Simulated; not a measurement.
## Energy ranking of HfSi3 structures

Computed with DFT PBE, scalar-relativistic, plane waves, PAW. All cells share a 420 eV cutoff and Γ-centred k meshes spaced at most about 0.3 Å⁻¹ (about 0.25 or finer for metals, 2π included). No spin polarisation.

Formation energies are uncorrected and refer to the elements' standard structures at the same level.

Temperature and zero-point effects are left out. Larger cells and other orderings weren't all tried, so the list isn't exhaustive. Spin–orbit coupling, which can matter for Hf, is left out.

Invented guesses were relaxed alike, and ends that match in structure were merged. ΔE counts from the first row. Coordination counts Si atoms around Hf (those within 1.25 times the shortest such distance or 1.15 times the sum of covalent radii, 1.27 where that leaves under three; a plus sign parts nearer from farther groups). The ends were matched against large subsets of the Crystallography Open Database and the Materials Project, so a missing match doesn't prove that a structure is unreported.

| # | reached from | type and space group | atoms | Å³/atom | coordination | ΔE (meV/atom) | gap on mesh (eV) | in databases |
| --- | --- | --- | --- | --- | --- | --- | --- | --- |
| 1 | TiAl3 (D0_22) type (I4/mmm) | TiAl3 (D0_22), I4/mmm (No. 139) | 4 | 15.8 | Hf 12 | 0 | 0.00 | no match |
| 2 | ScPt3 type (Pm-3m) | Cu3Au (L1_2), Pm-3m (No. 221) | 4 | 15.7 | Hf 12 | 67 | 0.00 | no match |
| 3 | ReMo3 type (Cmmm) | Cmmm (No. 65) | 4 | 16.2 | Hf 4+4 | 213 | 0.00 | no match |
| 4 | random cell | Pmmm (No. 47) | 4 | 17.7 | Hf 6 | 381 | 0.00 | no match |
| 5 | random cell | BiF3 (D0_3), Fm-3m (No. 225) | 4 | 16.8 | Hf 8+6 | 441 | 0.00 | no match |
| 6 | Li3N type (P6/mmm) | anti-Li3N, P6/mmm (No. 191) | 4 | 24.5 | Hf 8 | 847 | 0.00 | no match |
| 7 | random cell | ReO3, Pm-3m (No. 221) | 4 | 32.9 | Hf 6 | 1114 | 0.00 | no match |

The lowest: Space group I4/mmm (No. 139), tetragonal, a = 3.783 Å, c = 8.839 Å. Hf is surrounded by 4 Si at 2.68 Å and 8 Si at 2.91 Å; Si on a site of symmetry 4/mmm has 4 Hf at 2.68 Å and 8 Si at 2.91 Å; around Si on a site of symmetry -4m2 lie 4 Si at 2.68 Å, 4 Hf at 2.91 Å and 4 Si at 2.91 Å. Its energy over the elements is −0.12 eV/atom. A negative formation energy is needed for stability but isn't enough: competing phases decide. An observed structure of this formula, if there is one, may be missing.

```cif
data_structure
_symmetry_space_group_name_H-M 'P 1'
_symmetry_Int_Tables_number 1
_cell_length_a 5.1660
_cell_length_b 5.1660
_cell_length_c 5.1660
_cell_angle_alpha 137.039
_cell_angle_beta 137.039
_cell_angle_gamma 62.378
_cell_volume 63.26
loop_
_atom_site_label
_atom_site_type_symbol
_atom_site_fract_x
_atom_site_fract_y
_atom_site_fract_z
_atom_site_occupancy
Hf1 Hf 0.00000 0.00000 0.00000 1
Si1 Si 0.50000 0.50000 0.00000 1
Si2 Si 0.25000 0.75000 0.50000 1
Si3 Si 0.75000 0.25000 0.50000 1
```

The second: Space group Pm-3m (No. 221), cubic, a = 3.974 Å. Around Hf lie 12 Si at 2.81 Å; Si has 4 Hf at 2.81 Å and 8 Si at 2.81 Å. Counting Si atoms around Hf, the first and the second both have Hf 12. Cells relaxed within their symmetry can be saddle points.

```
CELL_PARAMETERS angstrom
3.97405 0.00000 0.00000
0.00000 3.97405 0.00000
0.00000 0.00000 3.97405
ATOMIC_POSITIONS crystal
Hf 0.00000 0.00000 0.00000
Si 0.00000 0.50000 0.50000
Si 0.50000 0.00000 0.50000
Si 0.50000 0.50000 0.00000
```

Some types were kept out of the candidates beforehand, so the set may lack a known form.
